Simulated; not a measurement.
Cd2SeS (P-4m2) at 2 levels of theory

One geometry, relaxed with PBE; plane waves with PAW potentials, scalar-relativistic. No spin polarisation. Gaps are the least over mesh and band path; pressure is positive in compression, and isn't given for hybrids.

```
CELL_PARAMETERS angstrom
4.28912 0.00000 0.00000
0.00000 4.28912 0.00000
0.00000 0.00000 6.04808
ATOMIC_POSITIONS crystal
Cd 0.00000 0.50000 0.23794
Cd 0.50000 0.00000 0.76206
Se 0.50000 0.50000 0.50000
S 0.00000 0.00000 0.00000
```

| level | cutoff (eV) | k mesh | gap (eV) | pressure (GPa) |
| --- | --- | --- | --- | --- |
| PBE | 420 | 6×6×6 | 0.71 | 0.0 |

Problem. What comes out on the same cell with HSE06?

Solution.
| level | cutoff (eV) | k mesh | gap (eV) | pressure (GPa) |
| --- | --- | --- | --- | --- |
| HSE06 | 420 | 6×6×4 | 1.66 | - |

It was reached by relaxing an invented guess, and it needn't be the stable form of this composition.

Wall-clock times with 4 atoms in the input, where recorded: PBE cell relaxation, 26 s; PBE single point, 54 s; HSE06 single point, 16 min. They ran on one thread of Intel Xeon 6975P-C (Granite Rapids). This isn't a like-for-like benchmark. The hosts were shared, and the program was a development build.
